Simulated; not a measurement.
## Pressure coefficients of CsH

```cif
data_structure
_symmetry_space_group_name_H-M 'F-43m'
_symmetry_Int_Tables_number 216
_cell_length_a 6.9996
_cell_length_b 6.9996
_cell_length_c 6.9996
_cell_angle_alpha 90.000
_cell_angle_beta 90.000
_cell_angle_gamma 90.000
_cell_volume 342.94
loop_
_atom_site_label
_atom_site_type_symbol
_atom_site_symmetry_multiplicity
_atom_site_Wyckoff_symbol
_atom_site_fract_x
_atom_site_fract_y
_atom_site_fract_z
_atom_site_occupancy
Cs1 Cs 4 a 0.00000 0.00000 0.00000 1
H1 H 4 d 0.25000 0.25000 0.75000 1
```

The runs use the primitive cell with vectors (0.000, 3.500, 3.500), (3.500, 0.000, 3.500), (3.500, 3.500, 0.000) Å, to which the k mesh refers.

The structure comes from a relaxation in the same program, started in the zincblende type, and has space group F-43m. Whether it is a known phase or the ground state wasn't checked.

Spin–orbit coupling is left out, though it moves levels of the heavy atoms by tenths of an eV or more.

These are results of DFT, PBE, all-electron LAPW, scalar-relativistic, not measurements.

Sampling and basis: a Γ-centred 11×11×11 k mesh, Fermi–Dirac smearing of 0.05 eV, basis error target 0.5 meV/atom, no spin polarisation.

The cell is scaled evenly with fractional coordinates held. Semilocal gaps are too small, but their slopes carry over better.

| V/V(cell) | P (GPa) | gap on the k mesh (eV) |
| --- | --- | --- |
| 0.9405 | 0.44 | 2.851 |
| 0.9800 | 0.14 | 2.878 |
| 1.0000 | 0.00 | 2.889 |
| 1.0200 | -0.12 | 2.899 |

**Question.** From the rows at 0.9800 and 1.0200, what is the bulk modulus at the cell's volume?

**Answer.** B = −ΔP/Δln V = −[(-0.12) − (0.14)]/0.04001 = 6.5 GPa.

**Question.** What are the gap's volume deformation potential and pressure coefficient?

**Answer.** dEg/dln V = (2.899 − 2.878)/0.04001 = 0.52 eV, and dEg/dP = −(dEg/dln V)/B = -80 meV/GPa: pressure narrows the gap.

**Question.** Predict the row at V/V(cell) = 1.0600. How far is a linear estimate of P off?

**Answer.** P = -0.34 GPa, gap 2.915 eV. The linear estimate P(cell) − B ln(V/V(cell)) = -0.38 GPa misses by 0.04 GPa, since the modulus falls on expansion.

Run times: 5 timed runs behind this (inputs of 2 atoms) took 11 to 19 s of wall time each (median 12 s), on one thread of Intel Xeon Platinum 8259CL (Skylake/Cascade Lake). Launch command: `dft run input.yaml --threads 1 --pin off --max-ram 2048MiB --backend cpu --events-out ev --progress --plain --runs-dir out`. The hosts were shared, and the program was a development build.
